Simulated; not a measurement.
**4 guesses for Zn7O and where they end**

Theory: DFT PBE, scalar-relativistic, plane waves, PAW. All cells share a 420 eV cutoff and Γ-centred k meshes spaced about 0.3 Å⁻¹ or finer (0.25 for metals, 2π included). No spin polarisation in the final relaxations.

Each guess was relaxed in cell and atoms at zero pressure, within the symmetry of its start. Temperature and zero-point effects are left out. Coordination counts Zn atoms around O (those within 1.25 times the shortest such distance or 1.15 times the sum of covalent radii).

| guess | made from | start group | V start (Å³/atom) | end group | V end (Å³/atom) | coordination at the end | gap on mesh (eV) | E over the lowest end (meV/atom) |
| --- | --- | --- | --- | --- | --- | --- | --- | --- |
| 1 | a cell proposed by chemical analogy | P-3m1 | 13.3 | P-3m1 | 14.2 | O 6 | 0 | 22 |
| 2 | a cell proposed by chemical analogy | P3m1 | 13.3 | P3m1 | 14.9 | O 4 | 0 | 0 |
| 3 | random cell | P-62m | 13.4 | ? | ? | ? | ? | ? |
| 4 | random cell | P-31m | 15.4 | P-31m | 16.8 | O 6 | 0 | 148 |

Guess 3 as it starts:

```xyz
8
Lattice="4.2034 0.0000 0.0000 -2.1017 3.6403 0.0000 0.0000 0.0000 7.0175" Properties=species:S:1:pos:R:3 pbc="T T T"
Zn    3.0304    0.0000    0.9978
Zn   -1.5152    2.6244    0.9978
Zn    0.5865    1.0159    0.9978
Zn    3.0304    0.0000    6.0197
Zn   -1.5152    2.6244    6.0197
Zn    0.5865    1.0159    6.0197
Zn    0.0000    0.0000    3.5088
O     0.0000    0.0000    0.0000
```

Question: Fill in the missing row: what does this guess relax into, and where does it rank?

Answer: It ends in space group P-62m (No. 189), with a = 4.554 Å, c = 7.491 Å, 16.8 Å³/atom and no gap. It lies 146 meV/atom over the lowest end, above guess 1 and within the noise of guess 4. Counting Zn atoms around O, this end has O 6 and the lowest (guess 2) has O 4.

```cif
data_structure
_symmetry_space_group_name_H-M 'P 1'
_symmetry_Int_Tables_number 1
_cell_length_a 4.5540
_cell_length_b 4.5540
_cell_length_c 7.4912
_cell_angle_alpha 90.000
_cell_angle_beta 90.000
_cell_angle_gamma 120.000
_cell_volume 134.55
loop_
_atom_site_label
_atom_site_type_symbol
_atom_site_fract_x
_atom_site_fract_y
_atom_site_fract_z
_atom_site_occupancy
Zn1 Zn 0.65841 0.00000 0.20961 1
Zn2 Zn 0.00000 0.65841 0.20961 1
Zn3 Zn 0.34159 0.34159 0.20961 1
Zn4 Zn 0.65841 0.00000 0.79039 1
Zn5 Zn 0.00000 0.65841 0.79039 1
Zn6 Zn 0.34159 0.34159 0.79039 1
Zn7 Zn 0.00000 0.00000 0.50000 1
O1 O 0.00000 0.00000 0.00000 1
```

Energies over the elements count from the elements' standard structures at the same level (O₂ as a molecule), with no fitted energy shifts.

Question: Is the lowest end bound against the elements?

Answer: Yes: its formation energy is −0.24 eV/atom. It lies below the elements, which doesn't yet make it stable against other compounds or structures.

The k mesh leaves some 4 meV/atom of noise in the energy of each metallic cell. Cells relaxed within their symmetry can be saddle points. A lower structure may well exist outside this small set. Some candidate types were left out of the draw beforehand, so a known form may be missing.

Timing: 8 of the runs behind this (inputs of 8 atoms; 1 unconverged or failed) lasted 57 s to 8.2 min of wall time each (median 2.5 min), on one thread of AMD EPYC (Zen 3). Launch command: `dft run input.yaml --threads 1 --pin off --max-ram 2560MiB --backend cpu --events-out ev --progress --plain --runs-dir out`. The hosts were shared, and the program was a development build.
